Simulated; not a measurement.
# rocksalt-structured ScBi

Method: PBEsol, scalar-relativistic; no spin polarisation; PAW, 420 eV, Γ-centred 10×10×10 mesh, 0.05 eV Gaussian smearing. The datasets are the program's generated set soft_2.

```
CELL_PARAMETERS angstrom
0.00000 2.96955 2.96955
2.96955 0.00000 2.96955
2.96955 2.96955 0.00000
ATOMIC_POSITIONS crystal
Sc 0.50000 0.50000 0.50000
Bi 0.00000 0.00000 0.00000
```

This is a trial structure made by placing the elements on a prototype's sites, so it needn't be the stable form.

The cell above was scaled in volume, its shape and atoms being fixed by the lattice's symmetry. Energies are counted from the cell above.

The cell is relaxed to zero pressure at this level.

```tsv
V (Å³/atom)	ΔE (meV/atom)	P (GPa)
25.14	9.1	2.9
25.66	2.2	1.4
26.19	0.0	0.0
26.71	2.1	-1.2
27.23	7.9	-2.3
```

Question: What do the points give for the equilibrium volume, the bulk modulus and its pressure derivative (third-order Birch–Murnaghan)?

Answer: V0 = 26.19 Å³/atom, B0 = 65 GPa, B0′ = 4.2.

B0·V0 = 64.8 GPa × 26.19 Å³ = 10.59 eV/atom sets the scale: near the minimum ΔE ≈ ½ B0 V0 x², with x = V/V0 − 1, and a pressure of 0.6 GPa squeezes the volume by about 1 %. At the ends of the curve: x = −4.0 % predicts 8.5 meV/atom and the run gives 9.1; x = +4.0 % predicts 8.5 meV/atom and the run gives 7.9. The lopsidedness is anharmonic: atoms resist being pushed together more than being pulled apart.

For elements this heavy, spin–orbit coupling would shift levels and gaps; it isn't included here. The run is a metal.

Time and hardware: 5 of the runs behind this (PBEsol single point; inputs of 2 atoms) took 0.85 to 3 s of wall time each (median 0.92 s), on 4 threads (processor not recorded). Launch command: `dft run input.yaml --threads 4 --pin off --max-ram 4096MiB --backend cpu --events-out ev --progress --plain --runs-dir out`. The program was a development build.
